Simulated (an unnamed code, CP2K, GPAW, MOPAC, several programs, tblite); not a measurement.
## What each method gives for CdBr2 (CdCl2 type)

CdBr2 (CdCl2 type), relaxed with r2SCAN+rVV10 in the unnamed code, was computed with several methods. It is trigonal, R-3m (No. 166); conventional cell a = 3.982 Å, c = 18.851 Å, 28.76 Å³ an atom. Cd has 6 Br at 2.78 Å; Br has 3 Cd at 2.78 Å. No spin polarisation and no zero-point or thermal motion.

Space group R-3m:H (No. 166). a = 3.982 Å, b = 3.982 Å, c = 18.851 Å, α = 90.00°, β = 90.00°, γ = 120.00°

| atom | site | symmetry | x | y | z |
| --- | --- | --- | --- | --- | --- |
| Cd | 3a | -3m | 0.0000 | 0.0000 | 0.0000 |
| Br | 6c | 3m | 0.3333 | 0.6667 | 0.9169 |

Gaps and times are for a single point on this cell; volume and bulk modulus come from each method's own relaxation or energy curve at fixed shape, which is too stiff where a cell has free coordinates or axes. Times are rough, from shared hosts (Arm Neoverse V2), and each method has its own mesh and cell size. A double dagger marks a value from a curve with shape and coordinates held. PM6 (MOPAC), PM7 (MOPAC), GFN1-xTB (tblite), GFN2-xTB (tblite) treat a cluster of cells at its zone centre, which samples few k points: where these miss a band edge, the gap comes out too large for that reason alone. Gaps from k meshes are read at a limited set of points (mesh, symmetry points, PBE's band edges), so each method's own least gap may be somewhat smaller. xTB and the PM methods were fitted mostly to molecules, and can miss a solid's gap by electronvolts. Minimal bases can be far off for gaps. Curves at held shape can't give the bulk modulus of a layered or molecular crystal, so none is listed. GLLB-SC's gap includes the derivative discontinuity. d marks a direct gap, i an indirect one (no mark: not told apart), a dash a value that wasn't computed or didn't pass its checks.

```
                              method              kind  gap (eV)  own volume (Å³/atom)  bulk modulus (GPa)  atoms computed  processor time
light PBE (260 eV and a coarse mesh)  light plane-wave    2.84 i                     –                   –               3           1.2 s
                   GFN1-xTB (tblite)     tight binding      3.47                28.75‡                   –              81               –
                   GFN2-xTB (tblite)     tight binding      4.99                31.21‡                   –              81               –
                                 PBE         semilocal    2.81 i                     –                   –               3             7 s
                         PM6 (MOPAC)    semi-empirical      2.91                     –                   –              81               –
                      PBE/SZV (CP2K)       small basis    2.88 i                     –                   –               3               –
              PBE/single zeta (GPAW)       small basis    2.82 i                     –                   –               3               –
                         PM7 (MOPAC)    semi-empirical      7.73                29.38‡                   –              81               –
                              r2SCAN         semilocal    3.44 i                     –                   –               3            16 s
                     PBE/DZVP (CP2K)       small basis    2.82 i                30.87‡                   –               3               –
                      GLLB-SC (GPAW)   model potential      4.78                     –                   –               3               –
```

Against r2SCAN (3.44 eV) and with closed or daggered gaps left aside, the nearest gap at the points sampled is that of GFN1-xTB (tblite) (+0.03 eV) and the farthest that of PM7 (MOPAC) (+4.29 eV). r2SCAN is only a yardstick of convenience: semilocal gaps usually lie below measured ones, which GLLB-SC and hybrids aim to mend.

Spin-orbit coupling is left out.
